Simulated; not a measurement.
What a trial cell of YAl2 relaxes into

All numbers below come from an electronic-structure code, DFT PBE, scalar-relativistic, plane waves, PAW. Cutoff 420 eV, Γ-centred k mesh, Gaussian smearing, no spin polarisation in the final step.

YAl2 was placed on the sites of a reported CuCl2 cell (C2/m, No. 12), with Y in place of Cu, Al in place of Cl, at a guessed volume.

```
CELL_PARAMETERS angstrom
3.38000 -1.61539 0.00000
3.38000 1.61539 0.00000
-3.19969 0.00000 5.65434
ATOMIC_POSITIONS crystal
Y 0.00000 0.00000 0.00000
Al 0.72460 0.72460 0.22940
Al 0.27540 0.27540 0.77060
```

Cell and atoms relax at zero pressure; the relaxation can't lower the symmetry of the start. After a coarse first stage the cell is made exact in the group found at 0.06 Å.

Energies over the elements count from the elements' standard structures at the same level, with no empirical corrections.

Q: Describe the relaxed structure.

A: It ends in R-3m (No. 166). Conventional cell: a = 3.509 Å, c = 19.639 Å. Y has 6 Al at 3.11 Å and 6 Y at 3.51 Å; Al is coordinated by 3 Al at 2.74 Å, 3 Y at 3.11 Å and 6 Al at 3.51 Å.

```xyz
3
Lattice="1.7545 1.0130 6.5462 -1.7545 1.0130 6.5462 0.0000 -2.0260 6.5462" Properties=species:S:1:pos:R:3 pbc="T T T"
Y     0.0000    0.0000    0.0000
Al    0.0000    0.0000   15.4469
Al    0.0000    0.0000    4.1919
```

Q: What are its volume, energy, density and gap?

A: The volume per atom is 23.27 Å³, the density is 3.40 g/cm³ and the energy over the elements is -0.09 eV/atom. The gap on the 18×18×18 mesh is 0 eV (a metal).

The final run used a 18×18×18 mesh on its 3-atom cell and 0.10 eV smearing. For metals, differences of a few meV/atom aren't resolved. Symmetry constrained the relaxation, so the result can be a saddle point. The steps took of the order of 5 core-minutes in all.